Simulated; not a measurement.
**Structure relaxation of Zr₂HBr₂**

Theory: DFT PBE, scalar-relativistic, plane waves, PAW. Cutoff 420 eV, Γ-centred k mesh, Gaussian smearing, no spin polarisation in the final step.

The start puts Zr₂HBr₂ on the sites of a reported CaSi2Ni2 cell (I4/mmm, No. 139), with H in place of Ca, Zr in place of Si, Br in place of Ni, at a guessed volume.

```yaml
crystal:
  lattice:
    - [-2.21856, 2.21856, 5.38197]
    - [2.21856, -2.21856, 5.38197]
    - [2.21856, 2.21856, -5.38197]
  atoms:
    - { symbol: Zr, position: [0.37110, 0.37110, 0.00000] }
    - { symbol: Zr, position: [0.62890, 0.62890, 0.00000] }
    - { symbol: H, position: [0.00000, 0.00000, 0.00000] }
    - { symbol: Br, position: [0.25000, 0.75000, 0.50000] }
    - { symbol: Br, position: [0.75000, 0.25000, 0.50000] }
```

Cell and atoms relax at zero pressure; the relaxation can't lower the symmetry of the start. After a coarse first stage the cell is made exact in the group found at 0.06 Å.

The zero of energy is the elements' standard structures at the same level (H₂ as a molecule); no fitted shifts are applied.

Problem. Which crystal results?

Solution. It keeps I4/mmm (No. 139), but not the shape of the type it started on. Conventional cell: a = 5.534 Å, c = 6.569 Å. Zr has 1 H at 2.08 Å and 1 Zr at 2.40 Å (next Br at 2.80 Å); around H lie 2 Zr at 2.08 Å; Br is coordinated by 4 Zr at 2.80 Å, 4 H at 3.22 Å and 2 Br at 3.28 Å (next Br at 3.91 Å).

Space group I4/mmm (No. 139). a = 5.534 Å, b = 5.534 Å, c = 6.569 Å, α = 90.00°, β = 90.00°, γ = 90.00°
| atom | site | symmetry | x | y | z |
| --- | --- | --- | --- | --- | --- |
| Zr | 4e | 4mm | 0.0000 | 0.0000 | 0.3173 |
| H | 2a | 4/mmm | 0.0000 | 0.0000 | 0.0000 |
| Br | 4d | -4m2 | 0.5000 | 0.0000 | 0.2500 |

Problem. What are its volume, energy, density and gap?

Solution. The volume per atom is 20.12 Å³, the density is 5.67 g/cm³ and the energy over the elements is -0.18 eV/atom. The gap on the 10×10×10 mesh is 0 eV (a metal).

The final run used a 10×10×10 mesh on its 5-atom cell and 0.10 eV smearing. For metals, differences of a few meV/atom aren't resolved. Symmetry constrained the relaxation, so the result can be a saddle point. The steps took of the order of 2.6 core-minutes in all.